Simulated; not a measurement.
# Li2Si (CdCl2 type) from its elements: all-electron against pseudopotential results

```
CELL_PARAMETERS angstrom
1.41253 -0.81552 6.82480
0.00000 1.63105 6.82480
-1.41253 -0.81552 6.82480
ATOMIC_POSITIONS crystal
Si 0.00000 0.00000 0.00000
Li 0.23242 0.23242 0.23242
Li 0.76758 0.76758 0.76758
```

The cell comes from a relaxation on PAW files under the same functional, begun from a prototype that needn't be the stable phase.

Level of theory: DFT with r²SCAN, scalar-relativistic, in the program; a Γ-centred 13×13×13 k mesh, Fermi–Dirac smearing of 0.05 eV, no spin polarisation. LAPW: all electrons, basis error target 0.5 meV/atom; PAW: frozen-core files, cutoff 500 eV; crystal datasets: all electrons, by PAW datasets that the program makes for each cell.

The elements are taken as Li bcc, Si diamond, each relaxed on PAW files under the same functional and computed by the same method as the compound; zero-point and thermal terms are left out.

The PAW files were made under PBE.

Question: What is the formation energy by LAPW, and how far do the other methods lie from it?

Answer: 0.014 eV/atom; PAW -0.2 meV/atom; crystal datasets +0.1 meV/atom. The compound is unstable against these elements; other compounds of the system weren't compared.

Question: Give the LAPW value for one formula unit in kJ/mol.

Answer: 0.014 eV/atom × 3 atoms × 96.485 kJ/(mol·eV) = 4.1 kJ/mol, at zero temperature and without zero-point motion.

Question: What Bader charges does the PAW density give?

Answer: Si1 -1.65 e, Li2 +0.83 e.

Cost: 3 timed runs behind this (inputs of 3 atoms) took 9.9 to 38 s of wall time each, on one thread of Intel Xeon Platinum 8375C (Ice Lake). Launch command: `dft run input.yaml --threads 1 --pin off --max-ram 3072MiB --backend cpu --events-out ev --progress --plain --runs-dir out`. The hosts were shared, and the program was a development build.
